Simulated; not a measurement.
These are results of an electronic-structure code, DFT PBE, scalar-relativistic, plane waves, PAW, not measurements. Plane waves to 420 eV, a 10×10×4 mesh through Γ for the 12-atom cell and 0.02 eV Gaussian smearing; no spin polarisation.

Formation energies are uncorrected and refer to the elements' standard structures at the same level (N₂ as a molecule).

Question: Find a candidate tetragonal semiconductor made of Al, B and N, with a gap near 2.5 eV, a formation energy near −0.81 eV/atom and a density near 3.96 g/cm³, in a cell of 12 atoms. Its symmetry should be P4/mmm (No. 123).

Answer: Al₅BN₆, space group P4/mmm (No. 123). Al on a site of symmetry 4mm is surrounded by 1 N at 1.83 Å and 5 N at 2.02–2.04 Å; around Al on a second site of symmetry 4mm lie 6 N at 2.02–2.08 Å; around B lie 2 N at 1.78 Å and 4 N at 2.02 Å; around N on a site of symmetry 4/mmm lie 2 Al at 1.83 Å and 4 B at 2.02 Å; 4 more sites not described.

```cif
data_structure
_symmetry_space_group_name_H-M 'P4/mmm'
_symmetry_Int_Tables_number 123
_cell_length_a 2.8528
_cell_length_b 2.8528
_cell_length_c 11.8384
_cell_angle_alpha 90.000
_cell_angle_beta 90.000
_cell_angle_gamma 90.000
_cell_volume 96.35
loop_
_atom_site_label
_atom_site_type_symbol
_atom_site_symmetry_multiplicity
_atom_site_Wyckoff_symbol
_atom_site_fract_x
_atom_site_fract_y
_atom_site_fract_z
_atom_site_occupancy
Al1 Al 2 g 0.00000 0.00000 0.84553 1
Al2 Al 2 h 0.50000 0.50000 0.32649 1
Al3 Al 1 b 0.00000 0.00000 0.50000 1
B1 B 1 c 0.50000 0.50000 0.00000 1
N1 N 1 a 0.00000 0.00000 0.00000 1
N2 N 2 h 0.50000 0.50000 0.15069 1
N3 N 2 g 0.00000 0.00000 0.32714 1
N4 N 1 d 0.50000 0.50000 0.50000 1
```

The volume per atom is 8.03 Å³, the density is 3.96 g/cm³ and the formation energy is −0.808 eV/atom. The gap on the 10×10×4 mesh of the 12-atom cell is 2.49 eV.

It was reached by relaxing an invented guess, and it needn't be the stable form of this composition. Other answers may fit too; this one was computed.

Kohn–Sham gaps at this level usually fall short of measured ones. A structure relaxed within its symmetry needn't be a true minimum. Another cell of Al5BN6 relaxed alike, in P-6m2, lies 99 meV/atom lower, so this cell isn't the stable form at this level.

Wall-clock times with 12 atoms in the input, where recorded: PBE single point (2 runs), 6.2 to 33 s each; PBE cell relaxation (3 runs), 62 s to 2 min each. They ran on one thread of Intel Xeon Platinum 8259CL (Skylake/Cascade Lake). Launch command: `dft run input.yaml --threads 1 --pin off --max-ram 2560MiB --backend cpu --events-out ev --progress --plain --runs-dir out`. Each time covers all that its run computed. The hosts were shared with other jobs. The program was a development build.
